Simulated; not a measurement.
RbCl: from pressures at one cell to lattice constants

```yaml
crystal:
  lattice:
    - [0.00000, 3.34896, 3.34896]
    - [3.34896, 0.00000, 3.34896]
    - [3.34896, 3.34896, 0.00000]
  atoms:
    - { symbol: Rb, position: [0.00000, 0.00000, 0.00000] }
    - { symbol: Cl, position: [0.50000, 0.50000, 0.50000] }
```

The cell was built from the rocksalt type and relaxed in the same program, and has space group Fm-3m; it needn't be a known or the stable phase.

All-electron LAPW, scalar-relativistic.

Sampling and basis: a Γ-centred 10×10×10 k mesh, Fermi–Dirac smearing of 0.05 eV, basis error target 1 meV/atom, no spin polarisation.

With PBE, a Birch–Murnaghan fit over five volumes gives V0 = 37.58 Å³/atom, B0 = 14.2 GPa and B0′ = 4.96. At the listed cell (37.56 Å³/atom) the functionals give these pressures:

```
functional  P (GPa)
       PBE     0.01
       LDA    -2.19
    PBEsol    -0.97
    r²SCAN    -0.57
```

Q: Taking the stiffness at this cell, B = B0 + B0′P = 14.2 GPa, to hold for all functionals, estimate each one's zero-pressure volume for this shape.

A: Murnaghan's form from the cell, V0 = V (1 − B0′P/B)^(−1/B0′), gives PBEsol 35.42, r²SCAN 36.21 Å³/atom, against 37.58 for PBE; in length, PBEsol -2.0 %, r²SCAN -1.2 % from PBE. Each functional's own stiffness differs, by 20 to 30 % at times, and the shifts of volume are uncertain by as much. LDA lies too far from zero pressure for this estimate.

Q: A second r²SCAN run at V/V(cell) = 1.04 gives -1.06 GPa. Use both r²SCAN points to improve its estimate.

A: The mean modulus over that step is −ΔP/Δln V = 12 GPa. A Murnaghan curve with the same B0′ through both points has B0 = 16 GPa and V0 = 36.16 Å³/atom, which replaces the first estimate of 36.21.

Time and hardware: 9 timed runs behind this (inputs of 2 atoms) took 6.5 to 12 s of wall time each (median 8.2 s), on one thread of Arm Neoverse V1 (where recorded). Launch command of the longest: `dft run input.yaml --threads 1 --pin off --max-ram 2048MiB --backend cpu --events-out ev --progress --plain --runs-dir out`. Some hosts were shared, so the times are rough. The program was a development build.
